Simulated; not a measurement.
# Relaxing AlP in the wurtzite type

First guess:

```yaml
crystal:
  lattice:
    - [3.82079, 0.00000, 0.00000]
    - [-1.91040, 3.30890, 0.00000]
    - [0.00000, 0.00000, 6.22789]
  atoms:
    - { symbol: Al, position: [0.33333, 0.66667, 0.00000] }
    - { symbol: Al, position: [0.66667, 0.33333, 0.50000] }
    - { symbol: P, position: [0.33333, 0.66667, 0.37600] }
    - { symbol: P, position: [0.66667, 0.33333, 0.87600] }
```

Theory: DFT, PBE, PAW with the program's default frozen-core files, scalar-relativistic.

Cell and atoms relax within the symmetry of the start on a 10×10×6 k mesh with 0.03 eV Fermi–Dirac smearing.

The start is built from a prototype, known or not as a phase of this compound; the cutoff is 420 eV.

Question: What is the pressure of the first guess?

Answer: 5.53 GPa.

Question: What does it relax to?

Answer: a = 3.887 Å, b = 3.887 Å, c = 6.381 Å, α = 90.00°, β = 90.00°, γ = 120.00° (conventional cell), 20.88 Å³ per atom:
```xyz
4
Lattice="3.8872 0.0000 0.0000 -1.9436 3.3664 0.0000 0.0000 0.0000 6.3811" Properties=species:S:1:pos:R:3 pbc="T T T"
Al    0.0000    2.2443    0.0036
Al    1.9436    1.1221    3.1941
P     0.0000    2.2443    2.3957
P     1.9436    1.1221    5.5863
```

Question: How much energy does the relaxation release?

Answer: 20 meV/atom.

The run behind this (4 atoms in its input) needed 14 s on one thread (processor not recorded). The command was `dft run input.yaml --threads 1 --pin off --max-ram 3072MiB --backend cpu --events-out ev --progress --plain --runs-dir out`. The program was a development build.
